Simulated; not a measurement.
ZnF2 (fluorite), relaxed with r2SCAN, was run under altered settings. All numbers are computed, without spin polarisation but where a row says otherwise.

```xyz
3
Lattice="0.0000 2.4927 2.4927 2.4927 0.0000 2.4927 2.4927 2.4927 0.0000" Properties=species:S:1:pos:R:3 pbc="T T T"
Zn    0.0000    0.0000    0.0000
F     1.2463    1.2463    1.2463
F     3.7390    3.7390    3.7390
```

The base run's other keys:
```yaml
kpoints:
  mp_grid: { grid: [4, 4, 4] }
hamiltonian:
  xc: hse06
scf:
  occupations: { method: fixed }
  n_extra_bands: 4
```

It takes 12 iterations with 609 plane waves at 420 eV and 8 k points, and leaves a mean stress of +2.29 GPa. The gap over this mesh is 5.912 eV. It ran on 4 threads of Arm Neoverse N1, with other jobs on the host.

Outcomes, with energy and stress as changes against the base:
```tsv
setting	outcome	ΔF (meV/atom)	Δ mean stress (GPa)	gap on the mesh (eV)	iterations	wall time
scf.exx.ecutfock_ratio: 4	converged	0.0	0.0	5.912	12	5.5 s
hamiltonian.xc: pbe0	converged	–	-0.3	6.657	12	5.3 s
PBE hybrid, exx coeff 0.1, unscreened	converged	–	+2.7	4.780	11	5.1 s
PBE hybrid, exx coeff 0.15, unscreened	converged	–	+1.7	5.400	12	5.2 s
```
A dash marks a value that wasn't obtained or can't be compared. Stress is positive in compression. The base took 5.8 s.

- hamiltonian.xc: pbe0. The mean stress moves by -0.3 GPa and the gap on the mesh by +0.745 eV (to 6.657). It's another functional on the same cell, so totals aren't comparable.
- PBE hybrid, exx coeff 0.1, unscreened. That is 10 % exact exchange, at all ranges, against HSE06's 25 % screened at 0.208 1/Å. The mean stress moves by +2.7 GPa and the gap on the mesh by -1.132 eV (to 4.780). Totals of different functionals aren't comparable.
- PBE hybrid, exx coeff 0.15, unscreened. That is 15 % exact exchange, at all ranges, against HSE06's 25 % screened at 0.208 1/Å. The mean stress moves by +1.7 GPa and the gap on the mesh by -0.512 eV (to 5.400). Totals of different functionals aren't comparable.

Within 1 meV an atom, 0.1 GPa and 0.005 eV of the base stay: scf.exx.ecutfock_ratio: 4.

The stress of a hybrid is loosely converged in these runs.

The meshes of the hybrids are coarse, so their gaps aren't converged to the digits shown.
